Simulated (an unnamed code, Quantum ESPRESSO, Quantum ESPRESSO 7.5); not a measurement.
**C chain with one bond drawn out by 1.5 Å: ballistic transmission**

Aim: the zero-bias transmission with pwcond for this junction: C chain with one bond drawn out by 1.5 Å.

Calculated with Quantum ESPRESSO 7.5; plane-wave DFT, PBEsol, GBRV ultrasoft pseudopotentials (cross-check by the unnamed code with PAW datasets).

### 1. The starting structure

The cell holds 12 atoms: 12 C. Cell: a = 7.500 Å, b = 7.500 Å, c = 16.860 Å, α = 90.0°, β = 90.0°, γ = 90.0°. Regions: left lead, 6 atoms (6 C); right lead, 6 atoms (6 C). Vacuum lies along a and b. The structure is stacked along c, and the current runs across the ab planes.

### 2. Ground state

One periodic cell holds a stretch of lead, the junction and more lead; the atoms stay as built.

Input file scf.in:

```
&control
  prefix = 'scf'
  outdir = './out'
  pseudo_dir = './pseudo'
  calculation = 'scf'
  tprnfor = .true.
/
&system
  ibrav = 0
  nat = 12
  ntyp = 1
  ecutwfc = 34
  ecutrho = 170
  occupations = 'smearing'
  smearing = 'mv'
  degauss = 0.01
/
&electrons
  conv_thr = 1e-07
  mixing_beta = 0.25
  electron_maxstep = 120
  mixing_mode = 'local-TF'
/
ATOMIC_SPECIES
  C   12.0110  c_pbesol_v1.2.uspp.F.UPF
CELL_PARAMETERS angstrom
  7.50000000000000 0.00000000000000 0.00000000000000
  0.00000000000000 7.50000000000000 0.00000000000000
  0.00000000000000 0.00000000000000 16.86000000000000
ATOMIC_POSITIONS crystal
  C   0.500000000000 0.500000000000 0.000000000000
  C   0.500000000000 0.500000000000 0.075919335706
  C   0.500000000000 0.500000000000 0.151838671412
  C   0.500000000000 0.500000000000 0.227758007117
  C   0.500000000000 0.500000000000 0.303677342823
  C   0.500000000000 0.500000000000 0.379596678529
  C   0.500000000000 0.500000000000 0.544483985765
  C   0.500000000000 0.500000000000 0.620403321471
  C   0.500000000000 0.500000000000 0.696322657177
  C   0.500000000000 0.500000000000 0.772241992883
  C   0.500000000000 0.500000000000 0.848161328588
  C   0.500000000000 0.500000000000 0.924080664294
K_POINTS automatic
  1 1 3 0 0 0
```

On the command line:

```
OMP_NUM_THREADS=1 mpirun -n 2 pw.x -nk 1 -in scf.in > scf.out
```

Output:

```text
Program PWSCF v.7.5 starts
[citation notice left out]

     Parallel version (MPI & OpenMP), running on       2 processor cores
     Number of MPI processes:                 2
     Threads/MPI process:                     1

     MPI processes distributed on     1 nodes
[...]
Current dimensions of program PWSCF are:
     Max number of different atomic species (ntypx) = 10
     Max number of k-points (npk) =  40000
     Max angular momentum in pseudopotentials (lmaxx) =  4
     Message from routine setup:
     using ibrav=0 with symmetry is DISCOURAGED, use correct ibrav instead

     R & G space division:  proc/nbgrp/npool/nimage =       2
     Subspace diagonalization in iterative solution of the eigenvalue problem:
     a serial algorithm will be used

     Parallelization info
     --------------------
     sticks:   dense  smooth     PW     G-vecs:    dense   smooth      PW
     Min        1354    1088    276               119774    85676   11078
     Max        1355    1089    277               119787    85683   11085
     Sum        2709    2177    553               239561   171359   22163

     Using Slab Decomposition

     bravais-lattice index     =            0
     lattice parameter (alat)  =      14.1729  a.u.
     unit-cell volume          =    6399.9517 (a.u.)^3
     number of atoms/cell      =           12
     number of atomic types    =            1
     number of electrons       =        48.00
     number of Kohn-Sham states=           29
     kinetic-energy cutoff     =      34.0000  Ry
     charge density cutoff     =     170.0000  Ry
     scf convergence threshold =      1.0E-07
     mixing beta               =       0.2500
     number of iterations used =            8  local-TF  mixing
     Exchange-correlation= SLA  PW   PSX  PSC
                           (   1   4  10   8   0   0   0)

     celldm(1)=  14.172946  celldm(2)=   0.000000  celldm(3)=   0.000000
     celldm(4)=   0.000000  celldm(5)=   0.000000  celldm(6)=   0.000000

     crystal axes: (cart. coord. in units of alat)
               a(1) = (   1.000000   0.000000   0.000000 )
               a(2) = (   0.000000   1.000000   0.000000 )
               a(3) = (   0.000000   0.000000   2.248000 )

     reciprocal axes: (cart. coord. in units 2 pi/alat)
               b(1) = (  1.000000  0.000000  0.000000 )
               b(2) = (  0.000000  1.000000  0.000000 )
               b(3) = (  0.000000  0.000000  0.444840 )

     PseudoPot. # 1 for C  read from file:
     ./pseudo/c_pbesol_v1.2.uspp.F.UPF
     Pseudo is Ultrasoft + core correction, Zval =  4.0
     Generated by new atomic code, or converted to UPF format
     Using radial grid of  721 points,  4 beta functions with:
                l(1) =   0
                l(2) =   0
                l(3) =   1
                l(4) =   1
     Q(r) pseudized with  8 coefficients,  rinner =    1.100   1.100   1.100

     atomic species   valence    mass     pseudopotential
     C                 4.00    12.01100     C ( 1.00)

      8 Sym. Ops. (no inversion) found

   Cartesian axes

     site n.     atom                  positions (alat units)
         1        C      tau(   1) = (   0.5000000   0.5000000   0.0000000  )
         2        C      tau(   2) = (   0.5000000   0.5000000   0.1706667  )
         3        C      tau(   3) = (   0.5000000   0.5000000   0.3413333  )
         4        C      tau(   4) = (   0.5000000   0.5000000   0.5120000  )
         5        C      tau(   5) = (   0.5000000   0.5000000   0.6826667  )
         6        C      tau(   6) = (   0.5000000   0.5000000   0.8533333  )
         7        C      tau(   7) = (   0.5000000   0.5000000   1.2240000  )
         8        C      tau(   8) = (   0.5000000   0.5000000   1.3946667  )
         9        C      tau(   9) = (   0.5000000   0.5000000   1.5653333  )
        10        C      tau(  10) = (   0.5000000   0.5000000   1.7360000  )
        11        C      tau(  11) = (   0.5000000   0.5000000   1.9066667  )
        12        C      tau(  12) = (   0.5000000   0.5000000   2.0773333  )

     number of k points=     2  Marzari-Vanderbilt smearing, width (Ry)=  0.0100
                       cart. coord. in units 2pi/alat
        k(    1) = (   0.0000000   0.0000000   0.0000000), wk =   0.6666667
        k(    2) = (   0.0000000   0.0000000   0.1482800), wk =   1.3333333

     Dense  grid:   239561 G-vectors     FFT dimensions: (  60,  60, 135)

     Smooth grid:   171359 G-vectors     FFT dimensions: (  54,  54, 120)

     Estimated max dynamical RAM per process >     238.23 MB

     Estimated total dynamical RAM >     476.47 MB

     Initial potential from superposition of free atoms

     starting charge      47.9995, renormalised to      48.0000

     negative rho (up, down):  8.679E-06 0.000E+00
     Starting wfcs are   48 randomized atomic wfcs

     total cpu time spent up to now is        0.9 secs

     per-process dynamical memory:    94.4 Mb

     Self-consistent Calculation

     iteration #  1     ecut=    34.00 Ry     beta= 0.25
     Davidson diagonalization with overlap
     ethr =  1.00E-02,  avg # of iterations =  2.0

     total cpu time spent up to now is        2.8 secs

     total energy              =    -136.68695646 Ry
     estimated scf accuracy    <       1.58783438 Ry

     iteration #  2     ecut=    34.00 Ry     beta= 0.25
[...]
total energy              =    -135.97935781 Ry
     estimated scf accuracy    <       1.18843051 Ry

     iteration #  3     ecut=    34.00 Ry     beta= 0.25
[...]
total energy              =    -136.28640005 Ry
     estimated scf accuracy    <       1.02150319 Ry

     iteration #  4     ecut=    34.00 Ry     beta= 0.25
[...]
Minimization algorithm failed to find Fermi energy: reverting to bisection
     Possible cause: smearing is larger than the electronic band-gap.

[...]
total energy              =    -136.23442088 Ry
     estimated scf accuracy    <       0.85774393 Ry

     iteration #  5     ecut=    34.00 Ry     beta= 0.25
[...]
total energy              =    -136.06861209 Ry
     estimated scf accuracy    <       0.57351915 Ry

     iteration #  6     ecut=    34.00 Ry     beta= 0.25
[...]
total energy              =    -136.27912640 Ry
     estimated scf accuracy    <       0.60457526 Ry

     iteration #  7     ecut=    34.00 Ry     beta= 0.25
[...]
total energy              =    -136.22199979 Ry
     estimated scf accuracy    <       0.46817117 Ry

     iteration #  8     ecut=    34.00 Ry     beta= 0.25
[...]
total energy              =    -136.22888838 Ry
     estimated scf accuracy    <       0.19202134 Ry

     iteration #  9     ecut=    34.00 Ry     beta= 0.25
[...]
negative rho (up, down):  1.337E-08 0.000E+00

[...]
total energy              =    -136.19958888 Ry
     estimated scf accuracy    <       0.19856158 Ry

     iteration # 10     ecut=    34.00 Ry     beta= 0.25
[...]
negative rho (up, down):  1.213E-04 0.000E+00

[...]
total energy              =    -136.18742262 Ry
     estimated scf accuracy    <       0.11781187 Ry

     iteration # 11     ecut=    34.00 Ry     beta= 0.25
[...]
negative rho (up, down):  3.706E-04 0.000E+00

[...]
total energy              =    -136.20646860 Ry
     estimated scf accuracy    <       0.33832828 Ry

     iteration # 12     ecut=    34.00 Ry     beta= 0.25
[...]
negative rho (up, down):  7.446E-04 0.000E+00

[...]
total energy              =    -136.18996735 Ry
     estimated scf accuracy    <       0.30155288 Ry

     iteration # 13     ecut=    34.00 Ry     beta= 0.25
[...]
negative rho (up, down):  1.499E-03 0.000E+00

[...]
total energy              =    -136.20308349 Ry
     estimated scf accuracy    <       0.02426064 Ry

     iteration # 14     ecut=    34.00 Ry     beta= 0.25
[...]
negative rho (up, down):  1.164E-03 0.000E+00

[...]
total energy              =    -136.19851250 Ry
     estimated scf accuracy    <       0.14761596 Ry

[...]
iteration # 20     ecut=    34.00 Ry     beta= 0.25
[...]
negative rho (up, down):  1.348E-03 0.000E+00

[...]
total energy              =    -136.19992089 Ry
     estimated scf accuracy    <       0.00032096 Ry

     iteration # 21     ecut=    34.00 Ry     beta= 0.25
[...]
negative rho (up, down):  1.104E-03 0.000E+00

[...]
total energy              =    -136.19991762 Ry
     estimated scf accuracy    <       0.00068729 Ry

     iteration # 22     ecut=    34.00 Ry     beta= 0.25
[...]
negative rho (up, down):  1.067E-03 0.000E+00

[...]
total energy              =    -136.19994525 Ry
     estimated scf accuracy    <       0.00011517 Ry

     iteration # 23     ecut=    34.00 Ry     beta= 0.25
[...]
negative rho (up, down):  9.068E-04 0.000E+00

[...]
total energy              =    -136.19994101 Ry
     estimated scf accuracy    <       0.00010964 Ry

     iteration # 24     ecut=    34.00 Ry     beta= 0.25
[...]
negative rho (up, down):  8.775E-04 0.000E+00

[...]
total energy              =    -136.19994337 Ry
     estimated scf accuracy    <       0.00000030 Ry

     iteration # 25     ecut=    34.00 Ry     beta= 0.25
[...]
negative rho (up, down):  9.420E-04 0.000E+00

[...]
total energy              =    -136.19994333 Ry
     estimated scf accuracy    <       0.00000019 Ry

     iteration # 26     ecut=    34.00 Ry     beta= 0.25
[...]
negative rho (up, down):  9.066E-04 0.000E+00

[...]
total energy              =    -136.19994339 Ry
     estimated scf accuracy    <       0.00000013 Ry

     iteration # 27     ecut=    34.00 Ry     beta= 0.25
[...]
negative rho (up, down):  8.950E-04 0.000E+00

[...]
End of self-consistent calculation

          k = 0.0000 0.0000 0.0000 ( 21419 PWs)   bands (ev):

   -20.5243 -20.1689 -19.6649 -19.0273 -18.2803 -17.4413 -16.6221 -15.6866
   -14.8300 -14.0786 -13.6403  -9.5956  -9.5956  -9.0575  -9.0575  -8.2821
    -8.2821  -7.2502  -7.2502  -6.8969  -6.0725  -6.0725  -4.7177  -4.6418
    -4.6418  -3.2029  -3.2029  -1.1223  -1.1223

          k = 0.0000 0.0000 0.1483 ( 21471 PWs)   bands (ev):

   -20.5242 -20.1694 -19.6633 -19.0309 -18.2734 -17.4531 -16.6063 -15.7042
   -14.8128 -14.0914 -13.6355  -9.5951  -9.5951  -9.0603  -9.0603  -8.2731
    -8.2731  -7.2724  -7.2724  -6.8970  -6.0256  -6.0256  -4.7240  -4.7240
    -4.7177  -3.0859  -3.0859  -1.2925  -1.2925

     the Fermi energy is    -4.6545 ev

!    total energy              =    -136.19994341 Ry
     estimated scf accuracy    <          6.2E-09 Ry
     smearing contrib. (-TS)   =      -0.00608167 Ry
     internal energy E=F+TS    =    -136.19386174 Ry

     The total energy is F=E-TS. E is the sum of the following terms:
     one-electron contribution =    -296.07102512 Ry
     hartree contribution      =     153.19356286 Ry
     xc contribution           =     -41.47758506 Ry
     ewald contribution        =      48.16118558 Ry

     convergence has been achieved in  27 iterations

     negative rho (up, down):  8.950E-04 0.000E+00

     Forces acting on atoms (cartesian axes, Ry/au):

     atom    1 type  1   force =     0.00000000    0.00000000    0.03668428
     atom    2 type  1   force =     0.00000000    0.00000000   -0.04121639
     atom    3 type  1   force =     0.00000000    0.00000000    0.05295224
     atom    4 type  1   force =     0.00000000    0.00000000   -0.08792045
     atom    5 type  1   force =     0.00000000    0.00000000    0.06049634
     atom    6 type  1   force =     0.00000000    0.00000000    0.00085950
     atom    7 type  1   force =     0.00000000    0.00000000   -0.00096234
     atom    8 type  1   force =     0.00000000    0.00000000   -0.06038365
     atom    9 type  1   force =     0.00000000    0.00000000    0.08803681
     atom   10 type  1   force =     0.00000000    0.00000000   -0.05305871
     atom   11 type  1   force =     0.00000000    0.00000000    0.04111280
     atom   12 type  1   force =     0.00000000    0.00000000   -0.03660042

     Total force =     0.185692     Total SCF correction =     0.000074

[...]
=------------------------------------------------------------------------------=
   JOB DONE.
=------------------------------------------------------------------------------=
```

Elapsed: 41 s, on 2 MPI ranks of Arm Neoverse V2, shared host; peak memory 0.37 GiB; 83 s of CPU time.

This step gave:

| Item | Value |
| --- | --- |
| free energy | -1853.0946 eV |
| Fermi energy | -4.654 eV |

The program's own clock; routines nest. Time by routine:

| routine | wall time (s) | calls |
| --- | --- | --- |
| PWSCF | 40.9 | 1 |
| electrons | 39.51 | 1 |
| c_bands | 18.45 | 27 |
| cegterg | 17.96 | 54 |
| h_psi | 14.97 | 118 |
| fftw | 14.44 | 8258 |
| vloc_psi | 12.56 | 118 |
| mix_rho | 10.79 | 27 |
| ffts | 6.35 | 2637 |
| sum_band | 6.04 | 27 |
| newd | 2.18 | 28 |
| v_of_rho | 2.02 | 28 |
| calbec | 1.82 | 180 |
| s_psi | 1.19 | 118 |

The run needed 27 iterations to bring the estimated error under 1e-07 Ry; the largest force on any atom, held or free, is 2.26 eV/Å.

(Continued in part 2 of 5.)

[Logs are printed without paths, hosts, clocks, repeated set-up lines and the standing remarks that a program may print on its own settings, such as how far it seeks lower states.]

[Hosts, paths, dates, database ids (printed as entryN), source tags and the programs' standing remarks are cut or masked in the printed files.]

[Maps of the electrostatic potential energy from the unnamed code leave out the sawtooth potential of an applied field or a dipole correction, so their vacuum need not be flat; planar profiles and work functions include it.]
